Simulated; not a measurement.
The calculation used an electronic-structure code, DFT PBE, scalar-relativistic, plane waves, PAW. All cells share a 420 eV cutoff and Γ-centred k meshes spaced about 0.3 Å⁻¹ or finer (0.25 for metals, 2π included). No spin polarisation.

A search over trial structures of Si₃Bi₂Te₂ gave this relaxed cell.

```cif
data_structure
_symmetry_space_group_name_H-M 'Fmm2'
_symmetry_Int_Tables_number 42
_cell_length_a 7.8475
_cell_length_b 12.3073
_cell_length_c 9.2619
_cell_angle_alpha 90.000
_cell_angle_beta 90.000
_cell_angle_gamma 90.000
_cell_volume 894.54
loop_
_atom_site_label
_atom_site_type_symbol
_atom_site_symmetry_multiplicity
_atom_site_Wyckoff_symbol
_atom_site_fract_x
_atom_site_fract_y
_atom_site_fract_z
_atom_site_occupancy
Si1 Si 4 a 0.50000 0.00000 0.01457 1
Si2 Si 8 c 0.00000 0.29976 0.01902 1
Bi1 Bi 8 d 0.30561 0.00000 0.76404 1
Te1 Te 8 b 0.25000 0.25000 0.71123 1
```

Q: Does it survive phonon and random-displacement tests?

A: As far as tested, yes. The phonons at Γ show no imaginary mode. (Phonon run: 6×6×6 k mesh, Gaussian smearing of 0.10 eV.) After random moves of the atoms it relaxes back. Other q points weren't tested. The optical modes at Γ run from 21 to 357 cm⁻¹. Si on a site of symmetry mm2 has 2 Si at 2.46 Å, 2 Bi at 2.78 Å and 2 Bi at 3.33 Å; around Si on a site of symmetry m lie 1 Si at 2.46 Å and 2 Te at 2.72 Å; around Bi lie 1 Si at 2.78 Å, 1 Bi at 3.05 Å, 2 Te at 3.15 Å and 1 Si at 3.33 Å; Te has 2 Si at 2.72 Å and 2 Bi at 3.15 Å.

Spin–orbit coupling, which can matter for Bi and Te, is left out. Phonons of metals hang on the k mesh and the smearing.

Wall-clock times, where recorded: PBE cell relaxation (7 atoms), 3.8 min on one thread; PBE phonon run, 7.3 min on 3 threads. They ran on Intel Xeon Platinum 8488C (Sapphire Rapids). Launch command of the longer: `dft run input.yaml --threads 3 --pin off --max-ram 7680MiB --backend cpu --events-out ev --progress --plain --runs-dir out`. Each time covers all that its run computed. The hosts were shared, so the times are rough. The program was a development build.
